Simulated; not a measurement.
**TiTe (NiAs-type structure)**

Level of theory: DFT, PBE, scalar-relativistic, collinear spin; plane waves to 420 eV with PAW datasets, Γ-centred 10×10×6 mesh, 0.05 eV Gaussian smearing. The datasets are the program's generated set soft_2.

```yaml
crystal:
  lattice:
    - [4.25475, 0.00000, 0.00000]
    - [-2.12738, 3.68473, 0.00000]
    - [0.00000, 0.00000, 5.91182]
  atoms:
    - { symbol: Ti, position: [0.00000, 0.00000, 0.00000] }
    - { symbol: Ti, position: [0.00000, 0.00000, 0.50000] }
    - { symbol: Te, position: [0.33333, 0.66667, 0.25000] }
    - { symbol: Te, position: [0.66667, 0.33333, 0.75000] }
```

The Crystallography Open Database holds a cell of this formula and space group, from which this one stands far in volume, proportions or bonds. The database's entry of this formula in the relaxed cell's space group, P6_3/mmc, has axes of 3.834 × 3.834 × 6.390 Å and 20.34 Å³/atom (1963), the relaxed one 4.255 × 4.255 × 5.912 Å and 23.17.

The geometry is fixed. Moments are started on Ti in several ways. Signs follow the order of those atoms. q is the propagation vector of an order in a doubled cell, in units of this cell's reciprocal vectors; doubled cells take an equivalent mesh or are counted from a ferromagnetic run in the same cell, unless said otherwise. Energies count from the first row, the state in which the cell was relaxed.

The starts:
- ferromagnetic
- no spin polarisation
- antiferromagnetic in the cell, signs +-
- antiparallel, q = (0, 0, 1/2), signs ++--
- antiparallel, q = (0, 1/2, 0), signs ++--
- small parallel moments

Problem. Which start ends lowest, and how far above it lies the solution without spin polarisation?

Solution. Lowest, alike within 0.5 meV/atom: ferromagnetic; antiferromagnetic in the cell, signs +- (which ended parallel); small parallel moments (which grew into the full parallel moments). Without spin polarisation the energy is 32 meV/atom higher.

```
                                    start  largest typed moment (μB)  ΔE (meV/atom)  gap on the mesh (eV)  P (GPa)  final spin moments (μB)
                            ferromagnetic                       1.03            0.0                 metal      0.0                  Ti 0.94
                     no spin polarisation                       0.00           32.2                 metal     -1.5                     none
  antiferromagnetic in the cell, signs +-                       2.00            0.0                 metal      0.0                  Ti 0.94
antiparallel, q = (0, 0, 1/2), signs ++--                       2.00           19.1                 metal     -0.1           Ti 0.84, -0.84
antiparallel, q = (0, 1/2, 0), signs ++--                       2.00            7.0                 metal     -0.2           Ti 0.81, -0.81
                   small parallel moments                       0.50            0.0                 metal      0.0                  Ti 0.94
```

1 further start is left out (unconverged or without a whole record).

These starts lost their opposed signs and ended with parallel moments: antiferromagnetic in the cell, signs +-.

The program noted a lower state or an instability beside: antiparallel, q = (0, 0, 1/2), signs ++--; antiparallel, q = (0, 1/2, 0), signs ++--. The lower rows of the table may be what it saw.

The atoms aren't at rest in: antiparallel, q = (0, 1/2, 0), signs ++-- (forces up to 0.12 eV/Å), so relaxing would lower that row.

Without spin polarisation the pressure is 1.5 GPa lower than in the lowest state, so the magnetic solution wants the larger cell.

Only orders that fit these small cells were tried, so the real crystal's order may be another.

No spin–orbit coupling, a notable omission for heavy elements. Site moments are of spin, integrated over atomic spheres.

The state of the open shells isn't shown to be the lowest.

Time and hardware: 7 of the runs behind this (inputs of 4 to 8 atoms) took 4.8 to 78 s of wall time each (median 46 s), on 2 threads of Arm Neoverse V2. Of these: PBE cell relaxation (4 atoms), 28 s; PBE single point (5 runs, 4 to 8 atoms), 4.8 to 78 s each. Launch command: `dft run input.yaml --threads 2 --pin off --max-ram 2662MiB --backend cpu --events-out ev --progress --plain --runs-dir out`. Each time covers all that its run computed. The hosts were shared, and the program was a development build.
